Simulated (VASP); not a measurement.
Set up this calculation in VASP 6.6.1, as the native input.

- Task: single point
- Functional: PBE
- Potentials or basis: VASP PAW PBE potentials, release 64 (C)
- Cutoff: 520 eV
- k mesh: 2 × 2 × 1
- Occupations: fermi-dirac, width 0.02 eV
- Spin: no spin polarisation
- Dipole correction: no
- Further INCAR settings: LREAL = Auto; ALGO = Normal; EDIFF = 1e-06; NBANDS = 51

The structure of C lies in POSCAR:

```
C
1.0
    7.3980000000      0.0000000000      0.0000000000
   -3.6990000000      6.4068560000      0.0000000000
    0.0000000000      0.0000000000     12.0000000000
C
18
Direct
   -0.0002571774     -0.0079758309      0.0828250000
    0.2348273910      0.1177488615      0.0835416667
   -0.0041597121      0.3286635442      0.0847333333
    0.2144980751      0.4409182913      0.0859000000
   -0.0041672921      0.6623061296      0.0909750000
    0.2253118826      0.7741706697      0.0922500000
    0.3509261109     -0.0009052802      0.0881750000
    0.5637023408      0.1196998965      0.0835916667
    0.3233107820      0.3229665221      0.0754083333
    0.5534919111      0.4519689533      0.0715833333
    0.3291303422      0.6613696328      0.0888333333
    0.5562006006      0.7809602713      0.0832166667
    0.6651880221     -0.0044171431      0.0798500000
    0.8925927272      0.1099759383      0.0792750000
    0.6618096973      0.3467067154      0.0766916667
    0.8866962764      0.4546847939      0.0853750000
    0.6652128936      0.6642727728      0.0798833333
    0.8856992703      0.7768865103      0.0878833333
```

The cell was built by a generator and needn't be a form met in nature.

One way to write it, as run:

INCAR

```
SYSTEM = C
ALGO = Normal
EDIFF = 1E-6
ENCUT = 520
GGA = PE
ISIF = 2
ISMEAR = -1
LASPH = .TRUE.
LCHARG = .FALSE.
LREAL = Auto
LWAVE = .FALSE.
NBANDS = 51
NELM = 100
PREC = Accurate
SIGMA = 0.02
```

KPOINTS

```
k-points
0
G
  2 2 1
  0 0 0
```

Potentials or basis: VASP PAW PBE potentials, release 64 (C).

Run with:

```bash
$ cat potpaw_PBE.64/C/POTCAR > POTCAR
$ mpirun -np 1 vasp_std > vasp.out
```

It gave:

```yaml
Largest_force: 5.774 eV/Å
Band_gap_on_the_k_mesh: 0.13 eV
```

Caveat: the k mesh is coarse (spacing up to 0.49 Å⁻¹), so the values aren't converged.

It took 3.4 min on 1 thread of Intel(R) Xeon(R) Platinum 8259CL CPU @ 2.50GHz (Skylake/Cascade Lake), with other jobs on the host, peak memory 0.55 GiB.
